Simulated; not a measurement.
## Polymorphs of PdPt3Se8

All numbers below come from DFT PBE, scalar-relativistic, plane waves, PAW. Settings: cutoff 420 eV, Γ-centred meshes spaced at most about 0.3 Å⁻¹ (2π included), Gaussian smearing. No spin polarisation.

Energies over the elements count from the elements' standard structures at the same level, with no fitted energy shifts.

Temperature and zero-point effects are left out. Only the structures computed here compete, so a lower one can exist. No dispersion correction is applied, so the spacing and binding between layers, chains or molecules are poorly described (P-3m1 at 25.4 Å³/atom, P-3m1 at 25.5 Å³/atom, P2/m, P-1 at 26.5 Å³/atom, P-1 at 42.3 Å³/atom), and this can change margins and order among such cells. Spin–orbit coupling, which can matter for Pt, is left out. Kohn–Sham gaps at this level usually fall short of measured ones. The reference form of Se is held partly by dispersion forces, which this level lacks.

Invented guesses were relaxed alike, and ends that match in structure were merged. ΔE counts from the first row. Coordination counts Se atoms around Pd and Pt (those within 1.25 times the shortest such distance or 1.15 times the sum of covalent radii, 1.27 where that leaves under three; a plus sign parts nearer from farther groups). The ends were matched against large subsets of the Crystallography Open Database and the Materials Project, so a missing match doesn't prove that a structure is unreported.

```tsv
#	reached from	type and space group	atoms	Å³/atom	coordination	ΔE (meV/atom)	gap on mesh (eV)	in databases
1	Pt/Pd ordered on a cell of PtSe2	P-3m1 (No. 164)	12	25.4	Pd 6, Pt 6	0	0.42	no match
2	Pd and Pt ordered on cadmium iodide sites	P-3m1 (No. 164)	12	25.5	Pd 6, Pt 6	0	0.48	no match
3	Pt/Pd ordered on a cell of PtSe2	P2/m (No. 10)	12	25.5	Pd 6, Pt 6	1	0.48	no match
4	Pt/Pd ordered on a cell of PdSe2	P-1 (No. 2)	12	26.5	Pd 4, Pt 4	66	1.08	no match
5	Pt/Pd ordered on a cell of PdSe2	P-1 (No. 2)	12	42.3	Pd 2+2, Pt 4	274	0.43	no match
```

The first two are tied within the noise. The first: Space group P-3m1 (No. 164), trigonal, a = 3.752 Å, c = 25.001 Å. Pd has 6 Se at 2.53 Å; around Pt on a site of symmetry 3m lie 6 Se at 2.53 Å; around Pt on a site of symmetry -3m lie 6 Se at 2.53 Å; Se on its first site has 3 Pd at 2.53 Å; around Se on its second site lie 3 Pt at 2.53 Å; 2 more sites not described. Its energy over the elements is −0.363 eV/atom. Whether it is stable depends on the other phases of the system, which aren't compared here. An observed structure of this formula, if there is one, may be missing.

```cif
data_structure
_symmetry_space_group_name_H-M 'P 1'
_symmetry_Int_Tables_number 1
_cell_length_a 3.7516
_cell_length_b 3.7516
_cell_length_c 25.0014
_cell_angle_alpha 90.000
_cell_angle_beta 90.000
_cell_angle_gamma 120.000
_cell_volume 304.73
loop_
_atom_site_label
_atom_site_type_symbol
_atom_site_fract_x
_atom_site_fract_y
_atom_site_fract_z
_atom_site_occupancy
Pd1 Pd 0.00000 0.00000 0.00000 1
Pt1 Pt 0.00000 0.00000 0.24461 1
Pt2 Pt 0.00000 0.00000 0.50000 1
Pt3 Pt 0.00000 0.00000 0.75538 1
Se1 Se 0.33333 0.66667 0.05209 1
Se2 Se 0.33333 0.66667 0.29693 1
Se3 Se 0.33333 0.66667 0.55227 1
Se4 Se 0.33333 0.66667 0.80763 1
Se5 Se 0.66667 0.33333 0.19237 1
Se6 Se 0.66667 0.33333 0.44773 1
Se7 Se 0.66667 0.33333 0.70307 1
Se8 Se 0.66667 0.33333 0.94791 1
```

The second: Space group P-3m1 (No. 164), trigonal, a = 7.501 Å, c = 6.282 Å. Pd has 6 Se at 2.53 Å; Pt has 6 Se at 2.53 Å; around Se on a site of symmetry 3m lie 3 Pt at 2.53 Å; Se on a site of symmetry m is surrounded by 2 Pt at 2.53 Å and 1 Pd at 2.53 Å. Counting Se atoms around Pd and Pt, the first and the second both have Pd 6, Pt 6. Shaken at random and relaxed again, row 1 came back. Shaken at random and relaxed again, row 2 came back. Cells without such a test can be saddle points.

```
Pd Pt Se
1.0
     7.50099    0.00000    0.00000
    -3.75050    6.49605    0.00000
     0.00000    0.00000    6.28236
Pd Pt Se
1 3 8
Direct
  0.00000 0.00000 0.00000
  0.00000 0.50000 0.00000
  0.50000 0.50000 0.00000
  0.50000 0.00000 0.00000
  0.33333 0.66667 0.79170
  0.33421 0.16710 0.79210
  0.83290 0.66579 0.79210
  0.83290 0.16710 0.79210
  0.16710 0.83290 0.20790
  0.16710 0.33421 0.20790
  0.66579 0.83290 0.20790
  0.66667 0.33333 0.20830
```
